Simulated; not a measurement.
Structure: BaClBr (Janus 2H monolayer), at its r2SCAN minimum. The sheet's in-plane cell has a = 4.570 Å, b = 4.570 Å (γ = 120.0°), and its outermost atoms lie 3.53 Å apart along the normal. Around Ba lie 3 Cl at 3.11 Å and 3 Br at 3.24 Å; around Cl lie 3 Ba at 3.11 Å; around Br lie 3 Ba at 3.24 Å.

```cif
data_structure
_symmetry_space_group_name_H-M 'P 1'
_symmetry_Int_Tables_number 1
_cell_length_a 4.5703
_cell_length_b 4.5703
_cell_length_c 31.9325
_cell_angle_alpha 90.000
_cell_angle_beta 90.000
_cell_angle_gamma 120.000
_cell_volume 577.63
loop_
_atom_site_label
_atom_site_type_symbol
_atom_site_fract_x
_atom_site_fract_y
_atom_site_fract_z
_atom_site_occupancy
Ba1 Ba 0.33333 0.66667 0.28438 1
Cl1 Cl 0.66667 0.33333 0.33577 1
Br1 Br 0.66667 0.33333 0.22538 1
```
Two periodic directions, a and b.

3 runs of the program on this cell differ in the functional (and in the settings that go with it). Levels are in eV from each run's valence top; v1 is the last filled band, c1 the first empty one.

Run A, mean stress +0.2 N/m (compression positive):
```
point     v5     v3     v1    c1    c2    c3
    Γ  -1.18  -0.33  -0.04  4.54  5.60  5.92
    M  -1.20  -0.81  -0.05  4.47  6.19  6.70
    K  -1.33  -0.69  -0.08  4.61  5.95  6.90
```

Run B, mean stress -1.4 N/m (compression positive):
```
point     v5     v3     v1    c1    c2    c3
    Γ  -1.18  -0.33  -0.04  4.21  5.41  5.80
    M  -1.20  -0.84  -0.05  4.23  6.01  6.54
    K  -1.35  -0.72  -0.09  4.36  5.79  6.78
```

Run C, mean stress 0.0 N/m (compression positive):
```
point     v5     v3     v1    c1    c2    c3
    Γ  -1.24  -0.33  -0.03  5.02  6.16  6.45
    M  -1.24  -0.82  -0.05  4.84  6.78  7.27
    K  -1.36  -0.71  -0.08  4.96  6.50  7.55
```

Q: Match the runs to LDA, PBE, r2SCAN.

A: A is PBE, B is LDA, C is r2SCAN. In order of the gap: LDA 4.21, PBE 4.47, r2SCAN 4.84 eV.

The cell comes from a prototype generator: it can be a known phase or a hypothetical one. Spin polarisation is off.

The runs are scalar-relativistic, without spin-orbit coupling.

Wall times with 3 atoms in the input: LDA single point, 3 s; PBE band structure, 4.6 s; r2SCAN single point, 7.7 s; PBE relaxation, 9.8 s; r2SCAN relaxation, 31 s. They ran on 4 threads of Arm Neoverse V2. Launch command: `dft run input.yaml --threads 4 --pin off --max-ram 5529MiB --backend cpu --events-out ev --progress --plain --runs-dir out`. Each time covers all that its run computed. The hosts were shared, and the program was a development build.
